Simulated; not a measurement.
The calculation used DFT PBE, scalar-relativistic, plane waves, PAW. All cells share a 420 eV cutoff and Γ-centred k meshes spaced at most about 0.3 Å⁻¹ (about 0.25 or finer for metals, 2π included). No spin polarisation in the final relaxations.

These are static total energies at zero pressure.

Two forms of Sc3TiSe were relaxed alike.

A.

```yaml
crystal:
  lattice:
    - [5.01592, 0.00000, 0.00000]
    - [0.00000, 5.01592, 0.00000]
    - [0.00000, 0.00000, 5.01592]
  atoms:
    - { symbol: Sc, position: [0.50000, 0.50000, 0.00000] }
    - { symbol: Sc, position: [0.00000, 0.50000, 0.50000] }
    - { symbol: Sc, position: [0.50000, 0.00000, 0.50000] }
    - { symbol: Ti, position: [0.50000, 0.50000, 0.50000] }
    - { symbol: Se, position: [0.00000, 0.00000, 0.00000] }
```

B.

```yaml
crystal:
  lattice:
    - [6.05448, 0.00000, 0.00000]
    - [-3.02724, 5.24333, 0.00000]
    - [0.00000, 0.00000, 4.72531]
  atoms:
    - { symbol: Sc, position: [0.50000, 0.00000, 0.00000] }
    - { symbol: Sc, position: [0.00000, 0.50000, 0.00000] }
    - { symbol: Sc, position: [0.50000, 0.50000, 0.00000] }
    - { symbol: Ti, position: [0.00000, 0.00000, 0.00000] }
    - { symbol: Se, position: [0.00000, 0.00000, 0.50000] }
```

**Question.** Which form is favoured at zero pressure, and by what margin per atom?

**Answer.** B is lower, by 12 meV/atom. A has the antiperovskite type, space group Pm-3m (No. 221), 25.2 Å³/atom and no gap on its mesh; B has space group P6/mmm (No. 191), 30.0 Å³/atom and no gap. Counting Sc or Ti atoms around Se (for each partner element, those within 1.25 times its shortest distance or 1.15 times the sum of covalent radii, where it is the nearest in units of that sum or under 1.3; the shortest distance is added where it is long for a bond), A has Se 12 from 3.5 Å and B has Se 2. The lower one is the more open, so pressure narrows the difference. Even the lower one lies +0.44 eV/atom against the reference forms of the elements (uncorrected), so neither is stable at this level. In A, around Sc lie 2 Ti at 2.51 Å, 4 Se at 3.55 Å and 8 Sc at 3.55 Å; Ti has 6 Sc at 2.51 Å; around Se lie 12 Sc at 3.55 Å. In B, Sc is surrounded by 2 Ti at 3.03 Å and 4 Sc at 3.03 Å; Ti has 2 Se at 2.36 Å and 6 Sc at 3.03 Å; around Se lie 2 Ti at 2.36 Å. Both come from invented guesses. A third cell relaxed alike, in Pm-3m, lies 0.56 eV/atom below the lower of the two.

For metals, differences of a few meV/atom aren't resolved. Cells relaxed within their symmetry can be saddle points.

Time and hardware: 3 of the runs behind this (PBE cell relaxation; inputs of 5 atoms) took 20 to 31 s of wall time each, on one thread of Intel Xeon Platinum 8488C (Sapphire Rapids). Launch command: `dft run input.yaml --threads 1 --pin off --max-ram 2560MiB --backend cpu --events-out ev --progress --plain --runs-dir out`. The hosts were shared with other jobs. The program was a development build.
